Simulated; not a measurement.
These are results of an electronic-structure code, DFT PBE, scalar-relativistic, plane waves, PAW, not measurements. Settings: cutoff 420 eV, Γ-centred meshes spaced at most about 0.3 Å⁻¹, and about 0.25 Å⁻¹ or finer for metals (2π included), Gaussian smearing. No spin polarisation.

Each guess is relaxed in cell and atoms at zero pressure, on a coarse mesh first where it starts far from rest and then on a converged one. The steps can't lower the symmetry of the start, but it can rise. Energies are static (0 K, no zero-point motion).

Two unrelaxed guesses for BeZn2Se3:

A.

```yaml
crystal:
  lattice:
    - [3.84453, 0.00000, 0.00000]
    - [-1.92226, 3.32946, 0.00000]
    - [0.00000, 0.00000, 18.95762]
  atoms:
    - { symbol: Be, position: [0.33333, 0.66667, 0.00017] }
    - { symbol: Be, position: [0.66667, 0.33333, 0.50017] }
    - { symbol: Zn, position: [0.33333, 0.66667, 0.33351] }
    - { symbol: Zn, position: [0.33333, 0.66667, 0.66684] }
    - { symbol: Zn, position: [0.66667, 0.33333, 0.16684] }
    - { symbol: Zn, position: [0.66667, 0.33333, 0.83351] }
    - { symbol: Se, position: [0.33333, 0.66667, 0.12483] }
    - { symbol: Se, position: [0.33333, 0.66667, 0.45816] }
    - { symbol: Se, position: [0.33333, 0.66667, 0.79149] }
    - { symbol: Se, position: [0.66667, 0.33333, 0.29149] }
    - { symbol: Se, position: [0.66667, 0.33333, 0.62483] }
    - { symbol: Se, position: [0.66667, 0.33333, 0.95816] }
```

B.

```yaml
crystal:
  lattice:
    - [5.64772, 0.00000, 0.00000]
    - [-2.82386, 4.89107, 0.00000]
    - [0.00000, 0.00000, 4.63346]
  atoms:
    - { symbol: Be, position: [0.00000, 0.00000, 0.50000] }
    - { symbol: Zn, position: [0.66667, 0.33333, 0.29300] }
    - { symbol: Zn, position: [0.33333, 0.66667, 0.70700] }
    - { symbol: Se, position: [0.50000, 0.00000, 0.00000] }
    - { symbol: Se, position: [0.00000, 0.50000, 0.00000] }
    - { symbol: Se, position: [0.50000, 0.50000, 0.00000] }
```

Question: Which guess leads to the lower structure, and by how much?

Answer: A ends lower, by 1.17 eV/atom. A: P6_3mc at 20.2 Å³/atom → P6_3mc at 21.5 Å³/atom; B: P-3m1 at 21.3 Å³/atom → P6/mmm at 24.8 Å³/atom. Counting Se atoms around Be and Zn (those within 1.25 times the shortest such distance or 1.15 times the sum of covalent radii; the shortest distance is added where it is long for a bond), the end of A has Be 4, Zn 4 and the end of B has Be 12 from 4.1 Å, Zn 6. End of A. Conventional cell: a = 3.915 Å, c = 19.411 Å. Be has 4 Se at 2.24–2.36 Å; around Zn on its first site lie 4 Se at 2.44–2.47 Å; Se on its first site is surrounded by 1 Be at 2.24 Å and 3 Zn at 2.44 Å; 3 more sites not described. End of B. Conventional cell: a = 7.718 Å, c = 2.886 Å. Around Be lie 2 Be at 2.89 Å (long contacts); Zn has 6 Se at 2.65 Å and 2 Zn at 2.89 Å; Se has 4 Zn at 2.65 Å and 2 Se at 2.89 Å.

Ends held by symmetry can be saddle points. Neither end is the lowest form computed: that has Be and Zn ordered on wurtzite sites, space group Cmc2_1 (No. 36) and lies 34 meV/atom below the better end. Some types were kept out of the candidates beforehand, so the set may lack a known form.
